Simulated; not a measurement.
Computed with DFT PBE, scalar-relativistic, plane waves, PAW. Settings: cutoff 420 eV, Γ-centred meshes spaced at most about 0.3 Å⁻¹, and about 0.25 Å⁻¹ or finer for metals (2π included), Gaussian smearing. No spin polarisation.

Each guess is relaxed in cell and atoms at zero pressure, on a coarse mesh first where it starts far from rest and then on a converged one. The steps can't lower the symmetry of the start, but it can rise. Energies are static (0 K, no zero-point motion).

Two unrelaxed guesses for GaSb3:

A.

```
Ga Sb
1.0
    -3.22379    3.22379    3.22379
     3.22379   -3.22379    3.22379
     3.22379    3.22379   -3.22379
Ga Sb
1 3
Cartesian
  0.0000 0.0000 0.0000
  3.2238 0.0000 0.0000
  0.0000 3.2238 0.0000
  0.0000 0.0000 3.2238
```

B.

```
Ga Sb
1.0
     4.75520    0.00000    0.00000
    -2.37760    4.11812    0.00000
     0.00000    0.00000    5.49044
Ga Sb
1 3
Direct
  0.66667 0.33333 0.00000
  0.33333 0.66667 0.00000
  0.00000 0.00000 0.50000
  0.66667 0.33333 0.50000
```

Problem. Do they relax into the same structure? If not, which is lower?

Solution. No. A ends lower, by 265 meV/atom. A: Im-3m at 33.5 Å³/atom → Im-3m at 27.5 Å³/atom; B: P-6m2 at 26.9 Å³/atom → P-6m2 at 30.9 Å³/atom. Counting Sb atoms around Ga (those within 1.25 times the shortest such distance or 1.15 times the sum of covalent radii, 1.27 where that leaves under three), the end of A has Ga 6 and the end of B has Ga 5. The end of A holds Sb–Sb bonds in all directions (shortest 3.02 Å); the end of B holds Sb–Sb nets (shortest 2.90 Å). End of A. Conventional cell: a = 6.040 Å. Ga has 6 Sb at 3.02 Å; around Sb lie 2 Ga at 3.02 Å and 4 Sb at 3.02 Å. End of B. Conventional cell: a = 5.021 Å, c = 5.658 Å. Ga has 5 Sb at 2.83–2.90 Å; Sb on its first site is surrounded by 3 Ga at 2.90 Å; around Sb on its second site lie 3 Sb at 2.90 Å; 1 more site not described.

Ends held by symmetry can be saddle points. Neither end is the lowest form computed: that has space group P3m1 (No. 156) and lies 89 meV/atom below the better end. Even the lowest of the cells shown lies +0.07 eV/atom against the elements. Spin–orbit coupling, which can matter for Sb, is left out. Some candidate types were left out of the draw beforehand, so a known form may be missing.
